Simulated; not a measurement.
## Relaxing germanium (bcc)

Level of theory: DFT, PBE, plane waves (420 eV) with PAW, scalar-relativistic.

k-point mesh 13×13×13, Fermi-Dirac smearing 0.1 eV, no spin polarisation. Cell and atoms relax.

Starting structure:

```xyz
1
Lattice="-1.6880 1.6880 1.6880 1.6880 -1.6880 1.6880 1.6880 1.6880 -1.6880" Properties=species:S:1:pos:R:3 pbc="T T T"
Ge    0.0000    0.0000    0.0000
```

The pressure at the start is 0.3 GPa. By how much does the volume change?

From 19.24 to 19.33 Å³ per atom, 0.5 %. The final cell has a = 3.382 Å.

How much energy does the relaxation gain?

0.1 meV per atom.

Path of the relaxation (the plane waves are chosen anew near the end, which can shift the energy a little):

| step | E − E(final) (meV/atom) | V (Å³/atom) | P (GPa) | max force (eV/Å) |
| --- | --- | --- | --- | --- |
| 0 | 0.09 | 19.238 | 0.31 | 0.000 |
| 1 | 0.03 | 19.359 | -0.08 | 0.000 |
| 2 | 0.02 | 19.334 | 0.00 | 0.000 |
| 3 | 0.00 | 19.334 | 0.00 | 0.000 |

The PBE relaxation behind this needed 6.4 s on one thread of Intel Xeon Platinum 8259CL (Skylake/Cascade Lake). The command was `dft run input.yaml --threads 1 --pin off --max-ram 3584MiB --backend cpu --events-out ev --progress --plain --runs-dir out`. The host was shared with other jobs. The program was a development build.
